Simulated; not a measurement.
The elements of this relaxed trial crystal are hidden behind letters.

```
lattice vectors (Å)
   3.0555    0.0000    0.0000
  -1.5277    2.6461    0.0000
   0.0000    0.0000   16.6936
fractional positions
X 0.0000 0.0000 0.0000
X 0.0000 0.0000 0.5000
Z 0.3333 0.6667 0.6641
Z 0.3333 0.6667 0.8359
Z 0.6667 0.3333 0.1641
Z 0.6667 0.3333 0.3359
Q 0.6667 0.3333 0.7500
Q 0.3333 0.6667 0.0856
Q 0.6667 0.3333 0.9144
Q 0.3333 0.6667 0.2500
Q 0.3333 0.6667 0.4144
Q 0.6667 0.3333 0.5856
```

Computed with an electronic-structure code, DFT PBE, scalar-relativistic, plane waves, PAW. The final run on the 12-atom cell used 420 eV, a Γ-centred 12×12×2 mesh, 0.10 eV smearing and no spin polarisation.

- Space group: P6_3/mmc (No. 194)
- Conventional cell: a = 3.055 Å, c = 16.694 Å
- Volume per atom: 11.25 Å³
- Density: 7.85 g/cm³
- Energy over the elements: −1.26 eV/atom
- Gap on the 12×12×2 mesh of the 12-atom cell: 0 eV (a metal)

Energies are uncorrected and count from the elements' standard states at the same level.

Question: X is a d-block element of period 5, Z is a d-block element of period 5 and Q is a p-block element of period 2. Which elements are they?

Answer: X = Zr, Z = Nb, Q = N, so the formula is ZrNb2N3. Density times volume gives a mean mass of 7.85 × 11.25/1.6605 = 53.2 u per atom, and this set has 53.2 u. Around Zr lie 6 N at 2.27 Å, 6 Zr at 3.06 Å and 6 Nb at 3.26 Å; Nb has 6 N at 2.20–2.27 Å, 1 Nb at 2.87 Å, 6 Nb at 3.06 Å and 3 Zr at 3.26 Å; around N on a site of symmetry -6m2 lie 6 Nb at 2.27 Å; 1 more site not described. Other sets within the hints have nearly the same mass, so mass alone doesn't settle it; this one was computed.

Symmetry constrained the relaxation, so the result can be a saddle point.

Wall-clock times with 12 atoms in the input, where recorded: PBE single point, 11 s; PBE cell relaxation (2 runs), 21 s to 3.3 min each. They ran on one thread of Arm Neoverse V1. Launch command: `dft run input.yaml --threads 1 --pin off --max-ram 2560MiB --backend cpu --events-out ev --progress --plain --runs-dir out`. Each time covers all that its run computed. The hosts were shared, so the times are rough. The program was a development build.
